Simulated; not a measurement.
Method: DFT PBE, scalar-relativistic, plane waves, PAW. All cells share a 420 eV cutoff and Γ-centred k meshes spaced at most about 0.3 Å⁻¹ (about 0.25 or finer for metals, 2π included). No spin polarisation in the final relaxations.

All energies are static (0 K, no zero-point motion).

Two forms of SnPb3Se4 were relaxed alike.

A.

```
CELL_PARAMETERS angstrom
6.18210 0.00000 0.00000
0.00000 6.18210 0.00000
0.00000 0.00000 6.18210
ATOMIC_POSITIONS crystal
Sn 0.00000 0.00000 0.00000
Pb 0.50000 0.00000 0.50000
Pb 0.00000 0.50000 0.50000
Pb 0.50000 0.50000 0.00000
Se 0.50000 0.50000 0.50000
Se 0.00000 0.50000 0.00000
Se 0.50000 0.00000 0.00000
Se 0.00000 0.00000 0.50000
```

B.

```
CELL_PARAMETERS angstrom
4.37117 0.00000 0.00000
0.00000 4.37117 0.00000
0.00000 0.00000 12.36338
ATOMIC_POSITIONS crystal
Sn 0.50000 0.50000 0.00000
Pb 0.00000 0.00000 0.75126
Pb 0.00000 0.00000 0.24874
Pb 0.50000 0.50000 0.50000
Se 0.00000 0.00000 0.00000
Se 0.50000 0.50000 0.24605
Se 0.00000 0.00000 0.50000
Se 0.50000 0.50000 0.75395
```

Task: Which placement of the atoms is lower in energy, and by how much?

Result: They are level within the accuracy (under 1 meV/atom apart). The two share one framework of sites and differ in which element sits where. A has Sn and Pb ordered on rock salt sites, space group Pm-3m (No. 221), 29.5 Å³/atom and no gap on its mesh; B has Sn and Pb ordered on rock salt sites, space group P4/mmm (No. 123), 29.5 Å³/atom and no gap. Counting Se atoms around Pb and Sn (those within 1.25 times the shortest such distance or 1.15 times the sum of covalent radii; the shortest distance is added where it is long for a bond), A has Sn 6 from 3.1 Å, Pb 6 and B has Sn 6, Pb 6. In A, Sn has 6 Se at 3.09 Å; around Pb lie 6 Se at 3.09 Å; Se on a site of symmetry m-3m has 6 Pb at 3.09 Å; 1 more site not described. In B, Sn has 6 Se at 3.04–3.09 Å; around Pb on a site of symmetry 4mm lie 6 Se at 3.08–3.11 Å; around Se on a site of symmetry 4/mmm lie 2 Pb at 3.08 Å and 4 Sn at 3.09 Å; 3 more sites not described. Both come from invented guesses.

These runs have no spin–orbit coupling, which can matter for Pb. The zero gap of Pm-3m may come from the functional, which often closes small gaps. Cells relaxed within their symmetry can be saddle points.

Time and hardware: of two of the runs behind this (PBE cell relaxation; inputs of 8 atoms), the shorter took 62 s of wall time and the longer 2.1 min, on one thread of Intel Xeon 6975P-C (Granite Rapids). Launch command: `dft run input.yaml --threads 1 --pin off --max-ram 2560MiB --backend cpu --events-out ev --progress --plain --runs-dir out`. The hosts were shared, and the program was a development build.
